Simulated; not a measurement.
## Polymorphs of ScGaTe3

Level of theory: DFT PBE, scalar-relativistic, plane waves, PAW. Settings: cutoff 420 eV, Γ-centred meshes spaced at most about 0.3 Å⁻¹, and about 0.25 Å⁻¹ or finer for metals (2π included), Gaussian smearing. Cells run with spin keep no moment; the others have no spin polarisation.

The zero of energy is the elements' standard structures at the same level; no fitted shifts are applied.

Temperature and zero-point effects are left out. Larger cells and other orderings weren't all tried, so the list isn't exhaustive. The k mesh leaves some 4 meV/atom of noise in the energy of each metallic cell. These runs have no spin–orbit coupling, which can matter for Te. The reference form of Te is held partly by dispersion forces, which this level lacks.

Invented guesses were relaxed alike, and ends that match in structure were merged. ΔE counts from the first row. Coordination counts Te atoms around Ga and Sc (those within 1.25 times the shortest such distance or 1.15 times the sum of covalent radii, 1.27 where that leaves under three; a plus sign parts nearer from farther groups; the shortest distance is added where it exceeds 1.18 times the sum of covalent radii). The ends were matched against large subsets of the Crystallography Open Database and the Materials Project, so a missing match doesn't prove that a structure is unreported.

```
#          reached from               type and space group  atoms  Å³/atom             coordination  ΔE (meV/atom)  gap on mesh (eV)  in databases
1           random cell                   P4/mmm (No. 123)      5     29.3    Sc 6, Ga 8 from 3.3 Å              0              0.00      no match
2           random cell                     R-3m (No. 166)      5     34.3  Sc 6, Ga 6+6 from 3.6 Å             69              0.00      no match
3  RbEuCl3 type (Pm-3m)                    Pm-3m (No. 221)      5     35.1   Sc 6, Ga 12 from 4.0 Å            133              0.00      no match
4    CaTiO3 type (Cmmm)                      Cmmm (No. 65)      5     31.7               Sc 2, Ga 6            419              0.00      no match
5           random cell                      Cmmm (No. 65)      5     34.5  Sc 2, Ga 4+4 from 3.6 Å            482              0.00      no match
6   LaCrO3 type (Pm-3m)  cubic perovskite, Pm-3m (No. 221)      5     30.4   Sc 12 from 3.8 Å, Ga 6            509              0.00      no match
7           random cell                   P4/mmm (No. 123)      5     27.9  Sc 8+2 from 3.8 Å, Ga 2            511              0.00      no match
```

The lowest: Space group P4/mmm (No. 123), tetragonal, a = 4.001 Å, c = 9.158 Å. Sc is surrounded by 6 Te at 2.83–2.90 Å; around Ga lie 8 Te at 3.29 Å; Te on a site of symmetry 4mm is surrounded by 1 Sc at 2.90 Å, 4 Ga at 3.29 Å and 1 Te at 3.36 Å; Te on a site of symmetry 4/mmm has 4 Sc at 2.83 Å. Its energy over the elements is −0.41 eV/atom. A negative formation energy is needed for stability but isn't enough: competing phases decide. An observed structure of this formula, if there is one, may be missing.

```cif
data_structure
_symmetry_space_group_name_H-M 'P 1'
_symmetry_Int_Tables_number 1
_cell_length_a 4.0015
_cell_length_b 4.0015
_cell_length_c 9.1579
_cell_angle_alpha 90.000
_cell_angle_beta 90.000
_cell_angle_gamma 90.000
_cell_volume 146.63
loop_
_atom_site_label
_atom_site_type_symbol
_atom_site_fract_x
_atom_site_fract_y
_atom_site_fract_z
_atom_site_occupancy
Sc1 Sc 0.50000 0.50000 0.00000 1
Ga1 Ga 0.00000 0.00000 0.50000 1
Te1 Te 0.50000 0.50000 0.31656 1
Te2 Te 0.50000 0.50000 0.68344 1
Te3 Te 0.00000 0.00000 0.00000 1
```

The second: Space group R-3m (No. 166), trigonal, a = 7.153 Å, c = 11.615 Å. Sc is surrounded by 6 Te at 2.83 Å; Ga is surrounded by 6 Te at 3.58 Å and 6 Te at 4.39 Å; Te has 2 Sc at 2.83 Å, 2 Ga at 3.58 Å and 4 Te at 3.58 Å. Counting Te atoms around Ga and Sc, the first has Sc 6, Ga 8 from 3.3 Å and the second has Sc 6, Ga 6+6 from 3.6 Å. Cells relaxed within their symmetry can be saddle points.

```xyz
5
Lattice="3.5765 2.0649 3.8718 -3.5765 2.0649 3.8718 0.0000 -4.1298 3.8718" Properties=species:S:1:pos:R:3 pbc="T T T"
Sc    0.0000    0.0000    0.0000
Ga    0.0000    0.0000    5.8077
Te    0.0000   -2.0649    1.9359
Te    1.7883    1.0325    1.9359
Te   -1.7883    1.0325    1.9359
```

Some candidate types were left out of the draw beforehand, so a known form may be missing.
